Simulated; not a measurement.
All numbers below come from DFT PBE, scalar-relativistic, plane waves, PAW, and for the lanthanide a 4f-in-core norm-conserving potential. Settings: cutoff 630 eV, Γ-centred meshes spaced at most about 0.3 Å⁻¹, and about 0.25 Å⁻¹ or finer for metals (2π included), Gaussian smearing. No spin polarisation.

These are static total energies at zero pressure.

Question: Order these relaxed structures of Li3Dy by energy, lowest first, with the energy over the lowest of them.
A.

```cif
data_structure
_symmetry_space_group_name_H-M 'Fm-3m'
_symmetry_Int_Tables_number 225
_cell_length_a 7.1715
_cell_length_b 7.1715
_cell_length_c 7.1715
_cell_angle_alpha 90.000
_cell_angle_beta 90.000
_cell_angle_gamma 90.000
_cell_volume 368.84
loop_
_atom_site_label
_atom_site_type_symbol
_atom_site_symmetry_multiplicity
_atom_site_Wyckoff_symbol
_atom_site_fract_x
_atom_site_fract_y
_atom_site_fract_z
_atom_site_occupancy
Li1 Li 4 b 0.50000 0.00000 0.00000 1
Li2 Li 8 c 0.25000 0.75000 0.75000 1
Dy1 Dy 4 a 0.00000 0.00000 0.00000 1
```

B.

```cif
data_structure
_symmetry_space_group_name_H-M 'P4/mmm'
_symmetry_Int_Tables_number 123
_cell_length_a 4.1233
_cell_length_b 4.1233
_cell_length_c 6.0012
_cell_angle_alpha 90.000
_cell_angle_beta 90.000
_cell_angle_gamma 90.000
_cell_volume 102.03
loop_
_atom_site_label
_atom_site_type_symbol
_atom_site_symmetry_multiplicity
_atom_site_Wyckoff_symbol
_atom_site_fract_x
_atom_site_fract_y
_atom_site_fract_z
_atom_site_occupancy
Li1 Li 1 a 0.00000 0.00000 0.00000 1
Li2 Li 1 c 0.50000 0.50000 0.00000 1
Li3 Li 1 b 0.00000 0.00000 0.50000 1
Dy1 Dy 1 d 0.50000 0.50000 0.50000 1
```

C.

```cif
data_structure
_symmetry_space_group_name_H-M 'P4/mmm'
_symmetry_Int_Tables_number 123
_cell_length_a 3.4366
_cell_length_b 3.4366
_cell_length_c 7.6545
_cell_angle_alpha 90.000
_cell_angle_beta 90.000
_cell_angle_gamma 90.000
_cell_volume 90.40
loop_
_atom_site_label
_atom_site_type_symbol
_atom_site_symmetry_multiplicity
_atom_site_Wyckoff_symbol
_atom_site_fract_x
_atom_site_fract_y
_atom_site_fract_z
_atom_site_occupancy
Li1 Li 1 b 0.00000 0.00000 0.50000 1
Li2 Li 2 h 0.50000 0.50000 0.29092 1
Dy1 Dy 1 a 0.00000 0.00000 0.00000 1
```

D.

```cif
data_structure
_symmetry_space_group_name_H-M 'Pm-3m'
_symmetry_Int_Tables_number 221
_cell_length_a 4.5986
_cell_length_b 4.5986
_cell_length_c 4.5986
_cell_angle_alpha 90.000
_cell_angle_beta 90.000
_cell_angle_gamma 90.000
_cell_volume 97.25
loop_
_atom_site_label
_atom_site_type_symbol
_atom_site_symmetry_multiplicity
_atom_site_Wyckoff_symbol
_atom_site_fract_x
_atom_site_fract_y
_atom_site_fract_z
_atom_site_occupancy
Li1 Li 3 c 0.00000 0.50000 0.50000 1
Dy1 Dy 1 a 0.00000 0.00000 0.00000 1
```

Answer: C (0 meV/atom), A (119 meV/atom), D (160 meV/atom), B (358 meV/atom). Forms: C P4/mmm; A BiF3 (D0_3) type, Fm-3m; D Cu3Au (L1_2) type, Pm-3m; B P4/mmm. Counting all near atoms (those within 1.25 times the shortest distance at each site; a plus sign parts nearer from farther groups; a slash parts the counts of unlike sites): C has Li 8+4/4+9, Dy 12+2; A has Li 8+6, Dy 8+6; D has Li 12, Dy 12; B has Li 6, Dy 6. All come from invented guesses. Shaken at random and relaxed again, B falls into C, 0.36 eV/atom lower, so it is a saddle point or a shallow minimum. Even the lowest of the cells shown lies +0.11 eV/atom against the elements.

Cells without such a test can be saddle points. Some candidate types were left out of the draw beforehand, so a known form may be missing.

The lanthanide is trivalent by construction, without f bands, f moments or other valences. The reference runs of the other elements, and any phases without the lanthanide, used 420 eV, which shifts energies against them by under 10 meV/atom. The lanthanide's reference is the lowest of its hcp, dhcp and fcc cells.
